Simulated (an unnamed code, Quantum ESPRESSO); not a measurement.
# Band line-up of the BeTe/ZnSe(110) superlattice, 5 + 5 layers, a = 5.586 Å, part 4 of 7

Wanted: the band alignment of the BeTe/ZnSe(110) superlattice, 5 + 5 layers, a = 5.586 Å.

Quantum ESPRESSO 7.5; plane-wave DFT, LDA, GBRV ultrasoft pseudopotentials; cross-check by the unnamed code with PAW datasets.

So far. Step 3 (SCF with pw.x of bulk BeTe): The run needed 7 iterations to bring the estimated error under 1e-07 Ry.

### 8. Bands along a path of bulk ZnSe

b.bands.in reads:

```
&control
  prefix = 'b.bands'
  outdir = './out'
  pseudo_dir = './pseudo'
  calculation = 'bands'
/
&system
  ibrav = 0
  nat = 4
  ntyp = 2
  ecutwfc = 40
  ecutrho = 200
  occupations = 'smearing'
  smearing = 'fd'
  degauss = 0.002
  nbnd = 34
/
&electrons
  conv_thr = 1e-07
  mixing_beta = 0.5
  electron_maxstep = 120
/
ATOMIC_SPECIES
  Zn  65.3800  zn_lda_v1.uspp.F.UPF
  Se  78.9710  se_lda_v1.uspp.F.UPF
CELL_PARAMETERS angstrom
  5.58600000000000 0.00000000000000 0.00000000000000
  0.00000000000000 3.94989847970805 0.00000000000000
  0.00000000000000 0.00000000000000 3.94989847970805
ATOMIC_POSITIONS crystal
  Zn  0.000000000000 0.000000000000 0.000000000000
  Se  0.250000000000 0.500000000000 0.000000000000
  Zn  0.500000000000 0.500000000000 0.500000000000
  Se  0.750000000000 0.000000000000 0.500000000000
K_POINTS crystal_b
6
  0.0000000000 0.0000000000 0.0000000000 20
  1.0000000000 0.0000000000 0.0000000000 1
  0.0000000000 0.0000000000 0.0000000000 20
  0.5000000000 0.0000000000 0.5000000000 1
  0.0000000000 0.0000000000 0.0000000000 20
  0.0000000000 0.5000000000 0.5000000000 1
```

On the command line:

```bash
cp -r out/b.save out/b.bands.save
cp out/b.xml out/b.bands.xml
OMP_NUM_THREADS=1 mpirun -n 4 pw.x -nk 4 -in b.bands.in > b.bands.out
```

Log:

```text
[banner, memory and clock lines left out]
Program PWSCF v.7.5 starts

          URL

     Atomic positions and unit cell read from directory:
     ./out/b.bands.save/

     Found identity + ( -0.5000 -0.5000 -0.5000) symmetry
     This is a supercell, fractional translations are disabled
     Message from routine setup:
     using ibrav=0 with symmetry is DISCOURAGED, use correct ibrav instead

     G-vector sticks info

     bravais-lattice index     =            0
     lattice parameter (alat)  =      10.5560  a.u.
     unit-cell volume          =     588.1247 (a.u.)^3
     number of atoms/cell      =            4
     number of atomic types    =            2
     number of electrons       =        52.00
     number of Kohn-Sham states=           34
     kinetic-energy cutoff     =      40.0000  Ry
     charge density cutoff     =     200.0000  Ry
     Exchange-correlation= SLA  PZ   NOGX NOGC
                           (   1   1   0   0   0   0   0)

     celldm(1)=  10.556010  celldm(2)=   0.000000  celldm(3)=   0.000000
     celldm(4)=   0.000000  celldm(5)=   0.000000  celldm(6)=   0.000000

     crystal axes: (cart. coord. in units of alat)
               a(1) = (   1.000000   0.000000   0.000000 )
               a(2) = (   0.000000   0.707107   0.000000 )
               a(3) = (   0.000000   0.000000   0.707107 )

     reciprocal axes: (cart. coord. in units 2 pi/alat)
               b(1) = (  1.000000  0.000000  0.000000 )
               b(2) = (  0.000000  1.414214  0.000000 )
               b(3) = (  0.000000  0.000000  1.414214 )

     PseudoPot. # 1 for Zn read from file:
     ./pseudo/zn_lda_v1.uspp.F.UPF
     Pseudo is Ultrasoft, Zval = 20.0
     Generated by new atomic code, or converted to UPF format
     Using radial grid of  943 points,  6 beta functions with:
                l(1) =   0
                l(2) =   0
                l(3) =   1
                l(4) =   1
                l(5) =   2
                l(6) =   2
     Q(r) pseudized with  8 coefficients,  rinner =    1.100   1.100   1.100
                                                       1.100   1.100

     PseudoPot. # 2 for Se read from file:
     ./pseudo/se_lda_v1.uspp.F.UPF
     Pseudo is Ultrasoft + core correction, Zval =  6.0
     Generated by new atomic code, or converted to UPF format
     Using radial grid of  877 points,  6 beta functions with:
                l(1) =   0
                l(2) =   0
                l(3) =   1
                l(4) =   1
                l(5) =   2
                l(6) =   2
     Q(r) pseudized with  8 coefficients,  rinner =    1.300   1.300   1.300
                                                       1.300   1.300

     atomic species   valence    mass     pseudopotential
     Zn               20.00    65.38000     Zn( 1.00)
     Se                6.00    78.97100     Se( 1.00)

      8 Sym. Ops. (no inversion) found

   Cartesian axes

     site n.     atom                  positions (alat units)
         1        Zn     tau(   1) = (   0.0000000   0.0000000   0.0000000  )
         2        Se     tau(   2) = (   0.2500000   0.3535534   0.0000000  )
         3        Zn     tau(   3) = (   0.5000000   0.3535534   0.3535534  )
         4        Se     tau(   4) = (   0.7500000   0.0000000   0.3535534  )

     number of k points=    63  Fermi-Dirac smearing, width (Ry)=  0.0020
                       cart. coord. in units 2pi/alat
        k(    1) = (   0.0000000   0.0000000   0.0000000), wk =   0.0317460
        k(    2) = (   0.0500000   0.0000000   0.0000000), wk =   0.0317460
        k(    3) = (   0.1000000   0.0000000   0.0000000), wk =   0.0317460
        k(    4) = (   0.1500000   0.0000000   0.0000000), wk =   0.0317460
        k(    5) = (   0.2000000   0.0000000   0.0000000), wk =   0.0317460
        k(    6) = (   0.2500000   0.0000000   0.0000000), wk =   0.0317460
        k(    7) = (   0.3000000   0.0000000   0.0000000), wk =   0.0317460
        k(    8) = (   0.3500000   0.0000000   0.0000000), wk =   0.0317460
        k(    9) = (   0.4000000   0.0000000   0.0000000), wk =   0.0317460
        k(   10) = (   0.4500000   0.0000000   0.0000000), wk =   0.0317460
        k(   11) = (   0.5000000   0.0000000   0.0000000), wk =   0.0317460
        k(   12) = (   0.5500000   0.0000000   0.0000000), wk =   0.0317460
        k(   13) = (   0.6000000   0.0000000   0.0000000), wk =   0.0317460
        k(   14) = (   0.6500000   0.0000000   0.0000000), wk =   0.0317460
        k(   15) = (   0.7000000   0.0000000   0.0000000), wk =   0.0317460
        k(   16) = (   0.7500000   0.0000000   0.0000000), wk =   0.0317460
        k(   17) = (   0.8000000   0.0000000   0.0000000), wk =   0.0317460
        k(   18) = (   0.8500000   0.0000000   0.0000000), wk =   0.0317460
        k(   19) = (   0.9000000   0.0000000   0.0000000), wk =   0.0317460
        k(   20) = (   0.9500000   0.0000000   0.0000000), wk =   0.0317460
        k(   21) = (   1.0000000   0.0000000   0.0000000), wk =   0.0317460
        k(   22) = (   0.0000000   0.0000000   0.0000000), wk =   0.0317460
        k(   23) = (   0.0250000   0.0000000   0.0353553), wk =   0.0317460
        k(   24) = (   0.0500000   0.0000000   0.0707107), wk =   0.0317460
        k(   25) = (   0.0750000   0.0000000   0.1060660), wk =   0.0317460
        k(   26) = (   0.1000000   0.0000000   0.1414214), wk =   0.0317460
        k(   27) = (   0.1250000   0.0000000   0.1767767), wk =   0.0317460
        k(   28) = (   0.1500000   0.0000000   0.2121320), wk =   0.0317460
        k(   29) = (   0.1750000   0.0000000   0.2474874), wk =   0.0317460
        k(   30) = (   0.2000000   0.0000000   0.2828427), wk =   0.0317460
        k(   31) = (   0.2250000   0.0000000   0.3181981), wk =   0.0317460
        k(   32) = (   0.2500000   0.0000000   0.3535534), wk =   0.0317460
        k(   33) = (   0.2750000   0.0000000   0.3889087), wk =   0.0317460
        k(   34) = (   0.3000000   0.0000000   0.4242641), wk =   0.0317460
        k(   35) = (   0.3250000   0.0000000   0.4596194), wk =   0.0317460
        k(   36) = (   0.3500000   0.0000000   0.4949747), wk =   0.0317460
        k(   37) = (   0.3750000   0.0000000   0.5303301), wk =   0.0317460
        k(   38) = (   0.4000000   0.0000000   0.5656854), wk =   0.0317460
        k(   39) = (   0.4250000   0.0000000   0.6010408), wk =   0.0317460
        k(   40) = (   0.4500000   0.0000000   0.6363961), wk =   0.0317460
        k(   41) = (   0.4750000   0.0000000   0.6717514), wk =   0.0317460
        k(   42) = (   0.5000000   0.0000000   0.7071068), wk =   0.0317460
        k(   43) = (   0.0000000   0.0000000   0.0000000), wk =   0.0317460
[...]
15.0761  15.0761

          k = 0.0000 0.0000 0.0000 (  2477 PWs)   bands (ev):

  -117.9470-117.9470 -72.5787 -72.5786 -72.5786 -72.5785 -72.5785 -72.5785
    -6.9920  -5.8250  -0.1970  -0.1970  -0.1970  -0.1895   0.0794   0.0794
     0.2062   0.2063   0.2600   0.3986   1.5982   4.2556   4.2556   6.6243
     6.6244   6.6244   7.8241   9.3330   9.9351  12.3139  12.3139  12.3139
    16.4183  17.4433

          k = 0.0000 0.0354 0.0354 (  2491 PWs)   bands (ev):

  -117.9470-117.9470 -72.5787 -72.5786 -72.5786 -72.5785 -72.5785 -72.5785
    -6.9860  -5.8249  -0.1976  -0.1957  -0.1957  -0.1867   0.0777   0.0800
     0.2057   0.2066   0.2592   0.4024   1.5991   4.2390   4.2403   6.5046
     6.6027   6.6028   7.9501   9.3748   9.9750  12.2712  12.3452  12.3452
    16.4813  17.3454

          k = 0.0000 0.0707 0.0707 (  2499 PWs)   bands (ev):

  -117.9470-117.9470 -72.5787 -72.5786 -72.5786 -72.5785 -72.5785 -72.5785
    -6.9680  -5.8245  -0.1994  -0.1918  -0.1918  -0.1788   0.0730   0.0819
     0.2040   0.2076   0.2568   0.4131   1.6021   4.1912   4.1967   6.2328
     6.5397   6.5398   8.2396   9.4977  10.0922  12.1510  12.4376  12.4376
    16.6569  17.1024

          k = 0.0000 0.1061 0.1061 (  2511 PWs)   bands (ev):

  -117.9470-117.9470 -72.5787 -72.5786 -72.5786 -72.5785 -72.5785 -72.5785
    -6.9382  -5.8239  -0.2023  -0.1852  -0.1852  -0.1663   0.0660   0.0852
     0.2012   0.2092   0.2527   0.4295   1.6069   4.1185   4.1307   5.9069
     6.4397   6.4399   8.5923   9.6957  10.2803  11.9722  12.5864  12.5864
    16.7704  16.8307

          k = 0.0000 0.1414 0.1414 (  2517 PWs)   bands (ev):

  -117.9470-117.9470 -72.5787 -72.5786 -72.5786 -72.5785 -72.5785 -72.5785
    -6.8972  -5.8231  -0.2059  -0.1762  -0.1762  -0.1505   0.0580   0.0902
     0.1975   0.2114   0.2467   0.4497   1.6132   4.0292   4.0506   5.5651
     6.3094   6.3095   8.9657   9.9600  10.5298  11.7556  12.7851  12.7851
    16.3784  16.4646

          k = 0.0000 0.1768 0.1768 (  2517 PWs)   bands (ev):

  -117.9470-117.9470 -72.5787 -72.5786 -72.5786 -72.5785 -72.5785 -72.5785
    -6.8455  -5.8222  -0.2101  -0.1647  -0.1647  -0.1329   0.0499   0.0974
     0.1931   0.2141   0.2388   0.4717   1.6208   3.9331   3.9652   5.2212
     6.1559   6.1560   9.3389  10.2805  10.8294  11.5190  13.0266  13.0266
    15.8694  15.9470

          k = 0.0000 0.2121 0.2121 (  2525 PWs)   bands (ev):

  -117.9470-117.9470 -72.5787 -72.5786 -72.5786 -72.5785 -72.5785 -72.5785
    -6.7838  -5.8213  -0.2143  -0.1509  -0.1509  -0.1155   0.0424   0.1070
     0.1883   0.2173   0.2288   0.4934   1.6289   3.8394   3.8831   4.8808
     5.9862   5.9863   9.6958  10.6461  11.1656  11.2751  13.3039  13.3039
    15.2711  15.4961

          k = 0.0000 0.2475 0.2475 (  2513 PWs)   bands (ev):

  -117.9470-117.9470 -72.5787 -72.5786 -72.5786 -72.5785 -72.5785 -72.5785
    -6.7134  -5.8205  -0.2182  -0.1349  -0.1349  -0.1001   0.0361   0.1194
     0.1836   0.2166   0.2209   0.5128   1.6368   3.7565   3.8114   4.5468
     5.8067   5.8068  10.0192  11.0329  11.0430  11.5207  13.6108  13.6109
    14.6904  15.0477

          k = 0.0000 0.2828 0.2828 (  2517 PWs)   bands (ev):

  -117.9470-117.9470 -72.5787 -72.5786 -72.5786 -72.5785 -72.5785 -72.5785
    -6.6352  -5.8199  -0.2213  -0.1171  -0.1171  -0.0881   0.0314   0.1342
     0.1794   0.2023   0.2248   0.5282   1.6435   3.6918   3.7559   4.2205
     5.6230   5.6231  10.2888  10.7984  11.4480  11.8666  13.9421  13.9421
    14.1530  14.6333

          k = 0.0000 0.3182 0.3182 (  2515 PWs)   bands (ev):

  -117.9470-117.9470 -72.5787 -72.5786 -72.5786 -72.5786 -72.5785 -72.5785
    -6.5509  -5.8195  -0.2233  -0.0976  -0.0976  -0.0807   0.0285   0.1509
     0.1764   0.1864   0.2289   0.5381   1.6480   3.6506   3.7208   3.9031
     5.4396   5.4397  10.4840  10.5758  11.8058  12.1477  13.7156  14.2933
    14.2933  14.3102

          k = 0.0000 0.3536 0.3536 (  2515 PWs)   bands (ev):

  -117.9470-117.9470 -72.5787 -72.5786 -72.5786 -72.5786 -72.5786 -72.5785
    -6.4621  -5.8193  -0.2237  -0.0781  -0.0768  -0.0768   0.0275   0.1655
     0.1720   0.1756   0.2331   0.5415   1.6496   3.5955   3.6364   3.7089
     5.2606   5.2607  10.3676  10.5913  11.9710  12.2646  13.5238  14.1793
    14.6608  14.6608

          k = 0.0000 0.3889 0.3889 (  2511 PWs)   bands (ev):

  -117.9470-117.9470 -72.5787 -72.5786 -72.5786 -72.5786 -72.5786 -72.5785
    -6.3707  -5.8195  -0.2223  -0.0807  -0.0552  -0.0551   0.0285   0.1509
     0.1779   0.1864   0.2373   0.5381   1.6480   3.2987   3.6506   3.7208
     5.0892   5.0893  10.1761  10.6120  11.8058  12.1477  13.7155  14.3103
    14.9216  15.0416

          k = 0.0000 0.4243 0.4243 (  2505 PWs)   bands (ev):

  -117.9470-117.9470 -72.5787 -72.5786 -72.5786 -72.5786 -72.5786 -72.5785
    -6.2790  -5.8199  -0.2193  -0.0881  -0.0332  -0.0332   0.0314   0.1342
     0.1848   0.2023   0.2414   0.5282   1.6435   3.0140   3.6917   3.7559
     4.9282   4.9283  10.0025  10.5640  11.4480  11.8666  14.1530  14.6333
    15.1479  15.4328

          k = 0.0000 0.4596 0.4596 (  2512 PWs)   bands (ev):

  -117.9470-117.9470 -72.5787 -72.5787 -72.5786 -72.5786 -72.5786 -72.5785
    -6.1892  -5.8205  -0.2148  -0.1001  -0.0114  -0.0114   0.0361   0.1194
     0.1975   0.2166   0.2453   0.5128   1.6368   2.7433   3.7565   3.8114
     4.7802   4.7803   9.8477  10.4724  11.0430  11.5207  14.6904  15.0478
    15.4526  15.8315

          k = 0.0000 0.4950 0.4950 (  2516 PWs)   bands (ev):

  -117.9470-117.9470 -72.5787 -72.5787 -72.5786 -72.5786 -72.5786 -72.5785
    -6.1040  -5.8213  -0.2095  -0.1155   0.0095   0.0095   0.0424   0.1070
     0.2172   0.2288   0.2489   0.4934   1.6289   2.4891   3.8393   3.8831
     4.6473   4.6474   9.7125  10.3605  10.6461  11.1655  15.2711  15.4962
    15.8060  16.2338

          k = 0.0000 0.5303 0.5303 (  2504 PWs)   bands (ev):

  -117.9470-117.9470 -72.5787 -72.5787 -72.5786 -72.5786 -72.5786 -72.5786
    -6.0258  -5.8222  -0.2039  -0.1329   0.0288   0.0289   0.0499   0.0974
     0.2388   0.2448   0.2521   0.4717   1.6208   2.2545   3.9330   3.9653
     4.5314   4.5315   9.5974  10.2462  10.2805  10.8294  15.8694  15.9471
    16.1815  16.6345

          k = 0.0000 0.5657 0.5657 (  2512 PWs)   bands (ev):

  -117.9470-117.9470 -72.5787 -72.5787 -72.5786 -72.5786 -72.5786 -72.5786
    -5.9575  -5.8231  -0.1989  -0.1504   0.0459   0.0459   0.0580   0.0902
     0.2467   0.2548   0.2796   0.4497   1.6133   2.0440   4.0292   4.0506
     4.4341   4.4342   9.5026   9.9600  10.1414  10.5298  16.3784  16.4646
    16.5543  17.0248

          k = 0.0000 0.6010 0.6010 (  2518 PWs)   bands (ev):

  -117.9470-117.9470 -72.5787 -72.5787 -72.5786 -72.5786 -72.5786 -72.5786
    -5.9014  -5.8239  -0.1947  -0.1662   0.0600   0.0601   0.0661   0.0852
     0.2526   0.2571   0.3191   0.4295   1.6069   1.8638   4.1184   4.1307
     4.3569   4.3570   9.4286   9.6957  10.0539  10.2803  16.7705  16.8983
    17.0303  17.3902

          k = 0.0000 0.6364 0.6364 (  2518 PWs)   bands (ev):

  -117.9470-117.9470 -72.5787 -72.5787 -72.5786 -72.5786 -72.5786 -72.5786
    -5.8596  -5.8245  -0.1918  -0.1787   0.0706   0.0707   0.0730   0.0819
     0.2568   0.2587   0.3579   0.4131   1.6021   1.7224   4.1911   4.1967
     4.3009   4.3010   9.3756   9.4977   9.9887  10.0922  17.1025  17.1832
    17.5244  17.7051

          k = 0.0000 0.6718 0.6718 (  2498 PWs)   bands (ev):

  -117.9470-117.9470 -72.5787 -72.5787 -72.5786 -72.5786 -72.5786 -72.5786
    -5.8338  -5.8249  -0.1900  -0.1867   0.0772   0.0772   0.0777   0.0800
     0.2592   0.2596   0.3874   0.4023   1.5992   1.6304   4.2389   4.2404
     4.2669   4.2670   9.3437   9.3748   9.9487   9.9750  17.3455  17.3751
    17.8792  17.9287

          k = 0.0000 0.7071 0.7071 (  2468 PWs)   bands (ev):

  -117.9470-117.9470 -72.5787 -72.5787 -72.5786 -72.5786 -72.5786 -72.5786
    -5.8250  -5.8250  -0.1894  -0.1894   0.0794   0.0794   0.0794   0.0795
     0.2600   0.2600   0.3986   0.3986   1.5982   1.5982   4.2555   4.2555
     4.2557   4.2557   9.3330   9.3330   9.9351   9.9351  17.4434  17.4434
    18.0115  18.0116

     XML data file, pseudopotentials, collected wavefunctions

```

This step gave:

* valence top, on the run's zero: 6.624 eV
* conduction bottom, on the run's zero: 7.824 eV
* gap by band count: 1.200 eV

Band numbers count within the set of bands kept for display; the cell holds two formula units, so the X point along 001 folds onto the zone centre. Electronic bands along the path, in eV, zero at the Fermi level, which the smearing puts inside the gap; v1 is the highest filled band, c1 the lowest empty one:

```csv
point,v4,v3,v2,v1,c1,c2,c3,c4
L,-1.55,-1.55,-1.55,-1.55,1.82,1.82,5.68,5.68
halfway,-3.26,-2.33,-1.13,-1.13,2.06,2.99,4.96,5.75
Γ,-2.97,-0.60,-0.60,-0.60,0.60,2.10,2.71,5.09
halfway,-3.59,-3.52,-1.97,-1.97,3.14,3.36,4.74,5.04
X,-2.97,-2.97,-2.97,-2.97,2.10,2.10,2.71,2.71
```

### 9. Electrostatic potential of bulk ZnSe

b.pot.in reads:

```
&inputpp
  prefix = 'b'
  outdir = './out'
  filplot = 'b.pot.dat'
  plot_num = 11
/
```

On the command line:

```bash
OMP_NUM_THREADS=1 mpirun -n 4 pp.x -in b.pot.in > b.pot.out
```

### 10. Macroscopic average of bulk ZnSe

b.avg.in reads:

```
1
b.pot.dat
1.0
40
3
7.4642263467
```

On the command line:

```bash
OMP_NUM_THREADS=1 average.x < b.avg.in > b.avg.out
```

Numbers from this step:

| Item | Value |
| --- | --- |
| average.x's running mean over the crystal, on the run's own zero | 2.912 eV |
| mean potential by an exact Fourier window over the crystal, on the run's own zero | 2.912 eV |

(Part 4 of 7 ends here.)

[Logs are printed without paths, hosts, clocks, repeated set-up lines and the standing remarks that a program may print on its own settings, such as how far it seeks lower states.]

[Hosts, paths, dates, database ids (printed as entryN), source tags and the programs' standing remarks are cut or masked in the printed files.]

[Maps of the electrostatic potential energy from the unnamed code leave out the sawtooth potential of an applied field or a dipole correction, so their vacuum need not be flat; planar profiles and work functions include it.]
